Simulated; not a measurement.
GdTe (CsCl-type structure)

Level of theory: DFT, PBE, scalar-relativistic, collinear spin; plane waves to 420 eV with PAW datasets, Γ-centred 4×7×7 mesh, 0.05 eV Gaussian smearing; PAW files: the program's generated set soft_2.

```cif
data_structure
_symmetry_space_group_name_H-M 'P 1'
_symmetry_Int_Tables_number 1
_cell_length_a 7.6450
_cell_length_b 3.8225
_cell_length_c 3.8225
_cell_angle_alpha 90.000
_cell_angle_beta 90.000
_cell_angle_gamma 90.000
_cell_volume 111.71
loop_
_atom_site_label
_atom_site_type_symbol
_atom_site_fract_x
_atom_site_fract_y
_atom_site_fract_z
_atom_site_occupancy
Gd1 Gd 0.00000 0.00000 0.00000 1
Te1 Te 0.25000 0.50000 0.50000 1
Gd2 Gd 0.50000 0.00000 0.00000 1
Te2 Te 0.75000 0.50000 0.50000 1
```

This is a trial structure: such lanthanide and actinide compounds mostly take the rock-salt structure.

Starting moments: Gd 8.0 μB on each such atom, all parallel.

The run ends ferromagnetic, with site spin moments Gd 7.30 μB.

The cell above (space group Pm-3m at a tolerance of 0.05 Å) comes from a relaxation within its symmetry on a finer mesh. All atoms were then moved at random (spread 0.10 Å) and the cell was relaxed without symmetry.

Problem. Does the structure survive?

Solution. It returns: the energy ends within 0.1 meV/atom of the undisturbed cell and space group Pm-3m is found again (tolerance 0.05 Å). The test covers only distortions that fit this cell.

Without a U the 4f levels of Gd lie too near the Fermi level, so their share of the states there, and what hangs on it, is overstated. No spin–orbit coupling, a notable omission for heavy elements. Site moments are of spin, integrated over atomic spheres. No antiparallel order was tried. The k-mesh is coarse, so small energy differences aren't converged.

Wall-clock times with 4 atoms in the input, where recorded: PBE single point, 7.6 s; PBE cell relaxation, 3 min. They ran on 2 threads of AMD EPYC 9R45 (Zen 5). Launch command: `dft run input.yaml --threads 2 --pin off --max-ram 2662MiB --backend cpu --events-out ev --progress --plain --runs-dir out`. Each time covers all that its run computed. The hosts were shared, so the times are rough. The program was a development build.
